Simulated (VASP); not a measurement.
## A VASP 6.6.1 single-point calculation on ZnO

INCAR

```
ENCUT = 520
NELM = 120
SIGMA = 0.01
NBANDS = 16
LDAUL = 2 -1
LREAL = Auto
LDAUJ = 0 0
ALGO = Normal
ISIF = 2
EDIFF = 1E-7
LDAUU = 1.0 0
IBRION = -1
LMAXMIX = 4
NSW = 0
LCHARG = .FALSE.
ISMEAR = 0
LDAUTYPE = 2
LWAVE = .FALSE.
ISYM = -1
LASPH = .TRUE.
METAGGA = R2SCAN
LDAU = .TRUE.
PREC = Accurate
```

KPOINTS

```
KPOINTS created by Atomic Simulation Environment
0
Gamma
10 10 10
0 0 0
```

POSCAR

```
Zn O
 1.0000000000000000
     0.0000000000000000    2.2866375930000000    2.2763938208000001
     2.2866375930000000    0.0000000000000000    2.2763938208000001
     2.2866375930000000    2.2866375930000000    0.0000000000000000
 Zn  O
   1   1
Cartesian
  0.0000000000000000  0.0000000000000000  0.0000000000000000
  1.1433187965000000  1.1433187965000000  1.1381969104000000
```

The recommended PBE PAW datasets give the neutral cell 18 valence electrons.

Command

```
mpirun -np 1 vasp_std
```

Question: Predict the outcome of this run.

Answer: It converged. Results: gap between bands v and c on the k mesh 1.24 eV; least direct gap on the k mesh 1.24 eV; pressure -1.8 GPa. Band v is the last that the valence electrons fill when counted band by band, and c is the next.

OSZICAR

```
N       E                     dE             d eps       ncg     rms          rms(c)
DAV:   1     0.860443321402E+02    0.86044E+02   -0.98006E+03 32880   0.166E+03
DAV:   2    -0.174724320034E+02   -0.10352E+03   -0.94814E+02 35376   0.304E+02
DAV:   3    -0.232185234188E+02   -0.57461E+01   -0.57250E+01 37584   0.732E+01
DAV:   4    -0.232490101707E+02   -0.30487E-01   -0.30485E-01 38800   0.549E+00
DAV:   5    -0.232491122803E+02   -0.10211E-03   -0.10211E-03 38472   0.291E-01    0.106E+01
DAV:   6    -0.180202799680E+02    0.52288E+01   -0.20016E+00 43776   0.545E+01    0.754E+00
DAV:   7    -0.181057509133E+02   -0.85471E-01   -0.10984E+00 37080   0.138E+01    0.377E+00
DAV:   8    -0.181178102336E+02   -0.12059E-01   -0.61798E-02 42520   0.328E+00    0.164E+00
DAV:   9    -0.181172064597E+02    0.60377E-03   -0.16757E-02 34176   0.150E+00    0.176E-01
DAV:  10    -0.181171982792E+02    0.81805E-05   -0.20746E-03 42448   0.897E-01    0.710E-02
DAV:  11    -0.181173868824E+02   -0.18860E-03   -0.88880E-04 41320   0.324E-01    0.646E-02
DAV:  12    -0.181172809354E+02    0.10595E-03   -0.13690E-04 39776   0.171E-01    0.152E-02
DAV:  13    -0.181172715933E+02    0.93421E-05   -0.21878E-05 37160   0.453E-02    0.347E-03
DAV:  14    -0.181172733898E+02   -0.17965E-05   -0.39267E-07 35552   0.623E-03    0.130E-03
DAV:  15    -0.181172725295E+02    0.86034E-06   -0.18902E-08 20912   0.515E-03    0.933E-04
DAV:  16    -0.181172721084E+02    0.42105E-06   -0.26877E-08 16904   0.334E-03    0.153E-04
DAV:  17    -0.181172720306E+02    0.77888E-07   -0.90824E-09 16640   0.829E-04
   1 F= -.18117272E+02 E0= -.18117272E+02  d E =-.171738E-84
```

On sound settings r²SCAN gives a gap of 1.11 eV on its mesh and a pressure of -0.4 GPa for the intended cell.

Cost: the VASP run behind this (2 atoms in its input) took 8.7 min of wall time on one MPI rank of Intel Xeon 6975P-C. The host was shared, so the time is rough.
